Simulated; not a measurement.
What a trial cell of Ge₄Bi₂O relaxes into

Level of theory: DFT PBE, scalar-relativistic, plane waves, PAW. Cutoff 420 eV, Gaussian smearing, Γ-centred meshes. Cell and atoms relax first on a coarse mesh, the cell is then made exact in the group found at 0.06 to 0.08 Å, and last on a converged mesh; the steps can't lower the symmetry of their start. No spin polarisation.

Recipe of this trial structure of Ge₄Bi₂O: random cell by space group and Wyckoff sites (C2/m, No. 12). The dimensions are guesses.

```yaml
crystal:
  lattice:
    - [2.76355, -3.74983, 0.00000]
    - [2.76355, 3.74983, 0.00000]
    - [-0.44001, 0.00000, 8.36587]
  atoms:
    - { symbol: Ge, position: [0.35849, 0.09739, 0.86373] }
    - { symbol: Ge, position: [0.90261, 0.64151, 0.13627] }
    - { symbol: Ge, position: [0.64151, 0.90261, 0.13627] }
    - { symbol: Ge, position: [0.09739, 0.35849, 0.86373] }
    - { symbol: Bi, position: [0.50000, 0.50000, 0.00000] }
    - { symbol: Bi, position: [0.00000, 0.00000, 0.50000] }
    - { symbol: O, position: [0.00000, 0.00000, 0.00000] }
```

Formation energies are uncorrected and refer to the elements' standard structures at the same level (O₂ as a molecule).

Task: Which structure results?

Result: The symmetry stays C2/m (No. 12). The volume per atom shrinks by 10.5 %, from 24.8 to 22.2 Å³. The shortest distance goes from 1.96 Å (Ge–Ge) to 2.44 Å (Ge–O). The end is written in a standard setting, so origin, axes and order of atoms can differ from the start's. Conventional cell: a = 5.121 Å, b = 7.394 Å, c = 8.350 Å, β = 101.0°. Ge has 1 O at 2.44 Å, 3 Ge at 2.70–2.84 Å and 3 Bi at 3.02–3.18 Å; around Bi on its first site lie 2 O at 2.56 Å; around Bi on its second site lie 8 Ge at 3.17–3.18 Å; around O lie 4 Ge at 2.44 Å and 2 Bi at 2.56 Å.

```xyz
7
Lattice="2.5603 -3.6968 0.0000 2.5603 3.6968 0.0000 -1.5953 0.0000 8.1962" Properties=species:S:1:pos:R:3 pbc="T T T"
Ge    1.0920    2.2764    6.2166
Ge    2.4333    2.2764    1.9796
Ge    2.4333   -2.2764    1.9796
Ge    1.0920   -2.2764    6.2166
Bi    2.5603    0.0000    0.0000
Bi    1.7626    0.0000    4.0981
O     0.0000    0.0000    0.0000
```

Task: How does it come out in energy, and is it a metal?

Result: The energy over the elements is +0.09 eV/atom. The gap on the 8×8×4 mesh of the 7-atom cell is 0 eV (a metal).

It can't be a ground state, since the elements alone are lower.

The last run used Gaussian smearing of 0.10 eV. These runs have no spin–orbit coupling, which can matter for Bi. Symmetry constrained the relaxation, so the result can be a saddle point. Another cell of the same search, in P3m1, lies 265 meV/atom lower, so this cell isn't the stable form at this level.

Time and hardware: 3 of the runs behind this (PBE cell relaxation; inputs of 7 atoms) took 1.8 to 13 min of wall time each, on one thread of Arm Neoverse V2. Launch command: `dft run input.yaml --threads 1 --pin off --max-ram 2560MiB --backend cpu --events-out ev --progress --plain --runs-dir out`. The hosts were shared with other jobs. The program was a development build.
